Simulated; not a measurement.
# Structure optimisation: palladium, diamond

Level of theory: DFT, revPBE, plane waves (420 eV) with PAW, scalar-relativistic. The PAW files were generated under PBE, with cores re-solved for the functional.

k-point mesh 10×10×10, Fermi-Dirac smearing 0.05 eV, starting moments 0.50, -0.50 μB. Cell and atoms relax.

Starting structure:

```
Pd
1.0
     0.00000    2.70823    2.70823
     2.70823    0.00000    2.70823
     2.70823    2.70823    0.00000
Pd
2
Direct
  0.12500 0.12500 0.12500
  0.87500 0.87500 0.87500
```

Question: What cell does the relaxation end in?

Answer: Fd-3m with a = 5.870 Å; 25.28 Å³ per atom against 19.86 at the start (27.3 %).

Question: How much energy does the relaxation gain?

Answer: 352.7 meV per atom.

Question: Which magnetic state does it end in?

Answer: non-magnetic.

Run time: the revPBE relaxation behind this (2 atoms in its input) needed 91 s of wall time on 2 threads (processor not recorded). The program was a development build.
